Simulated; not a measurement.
Theory: DFT PBE, scalar-relativistic, plane waves, PAW. All cells share a 420 eV cutoff and Γ-centred k meshes spaced at most about 0.3 Å⁻¹ (about 0.25 or finer for metals, 2π included). No spin polarisation.

These are static total energies at zero pressure.

**Question.** Which of these relaxed structures of Zn2Cl is the lowest in energy?
A.

Space group R3m:H (No. 160). a = 3.673 Å, b = 3.673 Å, c = 16.606 Å, α = 90.00°, β = 90.00°, γ = 120.00°
| atom | site | symmetry | x | y | z |
| --- | --- | --- | --- | --- | --- |
| Zn | 3a | 3m | 0.6667 | 0.3333 | 0.0823 |
| Zn | 3a | 3m | 0.0000 | 0.0000 | 0.3306 |
| Cl | 3a | 3m | 0.0000 | 0.0000 | 0.1884 |

B.

Space group P-3m1 (No. 164). a = 3.640 Å, b = 3.640 Å, c = 5.243 Å, α = 90.00°, β = 90.00°, γ = 120.00°
```json
{"atom": "Zn", "site": "2d", "symmetry": "3m.", "x": "0.3333", "y": "0.6667", "z": "0.3604"}
{"atom": "Cl", "site": "1a", "symmetry": "-3m.", "x": "0.0000", "y": "0.0000", "z": "0.0000"}
```

C.

Space group I4_1/amd:1 (No. 141). a = 4.982 Å, b = 4.982 Å, c = 10.577 Å, α = 90.00°, β = 90.00°, γ = 90.00°
```
atom  site  symmetry       x       y       z
  Zn    8e      2mm. 0.0000  0.5000  0.3874
  Cl    4b      -4m2  0.5000  0.0000  0.2500
```

**Answer.** A. The next of these, B, lies 50 meV/atom higher. Counting Cl atoms around Zn (those within 1.25 times the shortest such distance or 1.15 times the sum of covalent radii; the shortest distance is added where it is long for a bond; a slash parts the counts of unlike sites): A has Zn 1/3 from 2.8 Å; B has Zn 3 from 2.8 Å; C has Zn 2 from 2.8 Å. All come from invented guesses. The lowest form computed isn't among them: it has space group P222_1 (No. 17), 21.0 Å³/atom and lies 22 meV/atom below the best shown.

In R3m, P-3m1 an odd number of electrons in the primitive cell allows no gap without spin; a larger cell or a magnetic state could open one. Cells relaxed within their symmetry can be saddle points. Some structure types and database cells were kept out of the candidates from the start, so a known form may be missing.
